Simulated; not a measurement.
# What a change of settings does to a run on Li

The cell was built from the fcc type and relaxed in the same program; it needn't be a known or the stable phase. The listed cell was then made from it by scaling, straining or moving an atom.

First run: DFT, PBE, PAW with the program's default frozen-core files, scalar-relativistic.

Command: `dft run input.yaml --threads 1 --pin off --max-ram 2048MiB --backend cpu --events-out ev --progress --plain --runs-dir out` The run took 2.2 s on 1 thread of AMD EPYC 7R43 64-Core Processor (Zen 3), with other jobs on the host.

```yaml
crystal:
  lattice:
    - [0.0, 2.1792880132, 2.1792880132]
    - [2.1792880132, 0.0, 2.1792880132]
    - [2.1792880132, 2.1792880132, 0.0]
  atoms:
    - { symbol: Li, position: [0.0, 0.0, 0.0] }
kpoints:
  mp_grid: { grid: [17, 17, 17] }
scf:
  occupations: { method: fermi_dirac, width: 0.08 }
hamiltonian:
  xc: pbe
  pseudopotentials: { kind: paw }
output:
  forces: true
  stress: true
  eigenvalues: true
  efg: { contact_densities: true }
  write_density: true
  write_potential: true
  elf: true
  volumetric_format: npy
```

Result: converged; pressure -0.30 GPa; 6 SCF iterations.

The input is then changed:

```diff
@@ -9,5 +9,6 @@
   mp_grid: { grid: [17, 17, 17] }
 scf:
-  occupations: { method: fermi_dirac, width: 0.08 }
+  occupations: { method: gaussian, width: 0.01 }
+  convergence: { dr2_threshold: 1.0e-05 }
 hamiltonian:
   xc: pbe
@@ -18,7 +19,3 @@
   eigenvalues: true
   efg: { contact_densities: true }
-  write_density: true
-  write_potential: true
-  elf: true
-  volumetric_format: npy
```

What does the second run give?

It converged; energy at zero smearing +0.5 meV/atom from the first run; pressure -0.28 GPa; 6 SCF iterations.
